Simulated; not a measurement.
Put MgO in P6_422 (No. 181): Mg on 3c; O on 3d. The guess for MgO was made by a generator: 4-connected net, two elements alternating.

All numbers below come from DFT PBE, scalar-relativistic, plane waves, PAW. Cutoff 420 eV, Γ-centred mesh, Gaussian smearing, no spin polarisation.

Energies over the elements count from the elements' standard structures at the same level (O₂ as a molecule), with no fitted energy shifts.

Q: Predict the relaxed structure.

A:

Space group P6_422 (No. 181). a = 3.116 Å, b = 3.116 Å, c = 7.749 Å, α = 90.00°, β = 90.00°, γ = 120.00°
| atom | site | symmetry | x | y | z |
| --- | --- | --- | --- | --- | --- |
| Mg | 3c | 222 | 0.0000 | 0.5000 | 0.3333 |
| O | 3d | 222 | 0.5000 | 0.5000 | 0.1667 |

Mg has 4 O at 2.02 Å; around O lie 4 Mg at 2.02 Å. Another local minimum with the same sites may exist.

Q: Where does its energy lie, and is it a metal?

A: The energy over the elements is −2.470 eV/atom and the gap on the 12×12×4 mesh of the 6-atom cell is 3.02 eV. It lies below the elements, which doesn't yet make it stable against other compounds or structures.

The last run used Gaussian smearing of 0.02 eV. Kohn–Sham gaps at this level usually fall short of measured ones. A structure relaxed within its symmetry needn't be a true minimum.

Wall-clock times with 6 atoms in the input, where recorded: PBE single point, 2.5 s; PBE cell relaxation (2 runs), 25 to 34 s each. They ran on one thread of Arm Neoverse V2. Launch command: `dft run input.yaml --threads 1 --pin off --max-ram 2560MiB --backend cpu --events-out ev --progress --plain --runs-dir out`. This isn't a like-for-like benchmark. The hosts were shared, and the program was a development build.
